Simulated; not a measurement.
**SrBr2: the band gap up the ladder of functionals**

The task here is to estimate one member of a computed series from the others.

Code: an electronic-structure code. PAW datasets, plane waves. All values are calculated for a non-magnetic cell, which may be hypothetical.

## The cell

The cell was relaxed beforehand with r2SCAN.

In-plane lattice: a = 4.345 Å, b = 4.345 Å, γ = 120.0°; thickness between the outer nuclei 3.60 Å. Around Sr lie 6 Br at 3.09 Å; around Br lie 3 Sr at 3.09 Å.

Coordinates:

```xyz
3
Lattice="4.3450 0.0000 0.0000 -2.1725 3.7629 0.0000 0.0000 0.0000 31.6788" Properties=species:S:1:pos:R:3 pbc="T T F"
Sr    0.0000    2.5086    9.0000
Br    2.1725    1.2543   10.7982
Br    2.1725    1.2543    7.2018
```
The sheet repeats along a and b alone.

The first run:

Contents of input.yaml:

```yaml
crystal:
  lattice:
    - [4.3450196486, 0.0, 0.0]
    - [-2.1725098243, 3.7628973957, 0.0]
    - [0.0, 0.0, 31.67880376]
  atoms:
    - { symbol: Sr, position: [0.3333333333, 0.6666666667, 0.2841016368] }
    - { symbol: Br, position: [0.6666666667, 0.3333333333, 0.3408648065] }
    - { symbol: Br, position: [0.6666666667, 0.3333333333, 0.2273384671] }
  periodic: [true, true, false]
kpoints:
  mp_grid: { grid: [12, 12, 1] }
  band_path:
    path:
      - [0, 0, 0]
      - [0.5, 0, 0]
      - [0.3333333333333, 0.3333333333333, 0]
      - [0, 0, 0]
    npoints: 10
hamiltonian:
  xc: pbe
scf:
  occupations: { method: fermi_dirac, width: 0.02 }
  n_extra_bands: 4
output:
  forces: true
  stress: true
  eigenvalues: true
```

On the command line:

```console
dft run input.yaml --threads 2 --pin off --max-ram 29491MiB --backend cpu --events-out ev --progress --plain --runs-dir out
```

Steps of the session up to this table: PBE bands along the symmetry lines; Single point with r2SCAN; HSE06 at the same geometry; PBE+SOC; Single point with PBE0; Single point with LDA; HSE06+SOC at the same geometry; LC-ωPBE; r2SCAN0 at the same geometry.

One table of the session follows, with a row left open; its other results are not shown here.

```
    level  gap (eV)
      PBE      4.44
   r2SCAN      4.86
    HSE06      5.58
  PBE+SOC      4.39
     PBE0      6.29
      LDA         ?
HSE06+SOC      5.51
  LC-ωPBE     10.61
  r2SCAN0      6.55
```

Estimate the missing values for LDA.

The run gave: gap (eV): 4.15. In the column «gap (eV)» it is the lowest.

Meshes: PBE 12×12×1, r2SCAN 12×12×1, HSE06 6×6×1, PBE+SOC 12×12×1, PBE0 6×6×1, LDA 12×12×1, HSE06+SOC 6×6×1, LC-ωPBE 6×6×1, r2SCAN0 6×6×1.

PBE reaches 80 % of the HSE06 value, and r2SCAN 87 %. PBE0 lies 0.71 eV above HSE06, which differs from it by screening the long-range exchange.

Caveats from the session: Warnings in the runs' records: stress exchange threshold loose, stress scf threshold loose, xc potential rough in thin density.

Timing: 9 timed runs behind this (inputs of 3 atoms) needed 11 to 73 s of wall time each (median 34 s), on 2 threads of AMD EPYC 7R13 (Zen 3), plus one NVIDIA H100 GPU for 6 of the runs. Among them: LDA single point, 12 s on 2 threads; PBE band structure, 13 s on 2 threads; r2SCAN single point, 21 s on 2 threads; HSE06 single point, 38 s on one NVIDIA H100 GPU, with 2 threads; LC-wPBE single point, 40 s on one NVIDIA H100 GPU, with 2 threads; r2SCAN0 single point, 52 s on one NVIDIA H100 GPU, with 2 threads. The times give a sense of scale, and aren't a controlled comparison. The hosts were shared, and the program was a development build.
